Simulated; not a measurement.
An input:

```yaml
crystal:
  lattice:
    - [3.0722876241, 0.0, 0.0]
    - [-1.536143812, 2.6606791302, 0.0]
    - [0.0, 0.0, 5.2113202912]
  atoms:
    - { symbol: Hg, position: [0.3333333333, 0.6666666667, 0.25] }
    - { symbol: Hg, position: [0.6666666667, 0.3333333333, 0.75] }
hamiltonian:
  xc: lda
  pseudopotentials:
    kind: paw
    paw:
      Hg: "pseudopotentials/Hg.paw"
basis:
  ecutwfc: 420
  fft_grid_basis: typed
kpoints:
  mp_grid: { grid: [13, 13, 7], shift: [0, 0, 0] }
magnetization:
  spin_polarized: false
scf:
  occupations: { method: fermi_dirac, width: 0.1 }
  lower_state_search: "off"
output:
  stress: true
```

Terminal output

```
Warning: the record states the generating functional pbe (its physics header spells it `PBE`), which answers neither for hamiltonian.xc's functional nor for the lda family's — results may be inconsistent (PPs are generated against a specific XC)
Engine: dft, aarch64-unknown-linux-gnu
Pseudopotentials: kind: paw
Pseudopotential: Hg, paw, valence charge 20, recommended cutoff 420 eV (normal) 
Functional definition: SPW92
  exchange = slater_x
  correlation = pw_c
Crystal: 2 atoms, lattice volume = 42.599 Å³
Basis set: ecut = 420 eV, 821 PW (Γ)
Bands: 24, of which v1, the nominal top of the filled ones, is band 20 counted from 1 (19 counted from 0)
Symmetry: 24 space group operations
Space group: P63/mmc (ITA 194), of the structure as read, at distance tolerance 3.5e-5 Å
k-points: 84 of 1183
Non-local potential: Hg, projectors of the file, l = 0: 3, l = 1: 2, l = 2: 2, l = 3: 1
PAW form: soft (Blöchl's): semilocal exchange-correlation on the pseudo side does not see the compensation charge
PAW frozen core: Hg, regenerated for the run's functional, and the local potential with it (the file was generated under x = pbe(κ = 0.804, μ = 0.2195149727645171), c = pbe(β = 0.06672455060314922))
PAW one-centre angular grid: Hg, 590 points (default); XC on 64 Gauss nodes
Initial density: superposition of atomic densities (neutral atoms: chi_scale 0, normalization atom), corrected by the library's trained network
Initial wavefunctions: pseudopotential atomic-orbital guess
Functional: x = slater, c = lda
SCF iter   1: F=—  HF=-27044.798182 eV  |F-HF|=—  |Δ(HF+E_count)|=         —  Δρ=6.07e-3  dr2=7.27e-3  ethr=1.77e-3  ⟨swp⟩=5.2  Hψ=7666  notcnv=0
SCF iter   2: F=—  HF=-27044.797020 eV  |F-HF|=—  |Δ(HF+E_count)|=   1.16e-3  Δρ=3.02e-3  dr2=1.22e-3  ethr=1.82e-5  ⟨swp⟩=2.0  Hψ=3424  notcnv=0
SCF iter   3: F=—  HF=-27044.796747 eV  |F-HF|=—  |Δ(HF+E_count)|=   2.73e-4  Δρ=6.87e-4  dr2=6.60e-5  ethr=3.05e-6  ⟨swp⟩=2.0  Hψ=2817  notcnv=0
SCF iter   4: F=—  HF=-27044.796738 eV  |F-HF|=—  |Δ(HF+E_count)|=   8.40e-6  Δρ=9.11e-5  dr2=4.43e-6  ethr=1.65e-7  ⟨swp⟩=1.2  Hψ=2267  notcnv=0
SCF iter   5: F=—  HF=-27044.796738 eV  |F-HF|=—  |Δ(HF+E_count)|=   6.92e-8  Δρ=2.83e-5  dr2=3.44e-7  ethr=1.11e-8  ⟨swp⟩=2.5  Hψ=2986  notcnv=0
SCF iter   6: F=-27044.796738 eV  HF=-27044.796738 eV  |F-HF|=6.35e-9  |Δ(HF+E_count)|=   2.71e-8  Δρ=6.59e-6  dr2=1.65e-8  ethr=2.50e-10  ⟨swp⟩=4.0  Hψ=6734  notcnv=0
SCF 1 converged in 6 iterations: F = -27044.796738 eV  dr2 = 1.65e-8
SCF converged after 6 iterations
Free energy (F): -27044.796738 eV
Harris-Foulkes:  -27044.796738 eV  (|F-HF|=6.35e-9)
Internal energy: -27044.772151 eV  (E = F + TS)
E sigma→0 (E₀):  -27044.784445 eV
Entropy (-TS):   -0.024587 eV (-12.294 meV/atom)
Fermi energy:    16.618613 eV
--- Per-component energies (eV) ---
  E_band       = -711.991240
  E_kinetic    = 1211.367065
  E_local      = -4673.224109  (includes V_loc(G=0)·N_el)
  E_nonlocal   = 160.069718
  E_hartree    = 2006.238231
  E_xc         = -439.682216
  E_vxc        = -526.287170  (∫ρ·V_xc dr)
  E_paw        = -19310.587418  (= ΣΔE_a)
  E_vpaw       = -896.386219  (= ΣTr[D̂ρ^β])
  E_aug_tail   = 0.001680  (compensation charges beyond the density's cutoff)
  E_ewald      = -6000.107287
  E_core_change = 1.152185  (= ΣΔE_core)
  E_smearing   = -0.024587  (= −TS)
  E_closure    = 0.000000  (closes the sum)
  Σ components = -27044.796738   (vs F -27044.796738, Δ=0.00e0)
--- Stress (GPa, compression-positive) ---
        2.405157      -0.000000       0.000000
       -0.000000       2.405157       0.000000
        0.000000       0.000000       1.888954
  P = ⅓ Tr σ = 2.2331 GPa (22.331 kbar)
```

The run behind this (2 atoms in its input) took 1.8 s of wall time on 2 threads of Arm Neoverse V1. The host was shared, and the program was a development build.
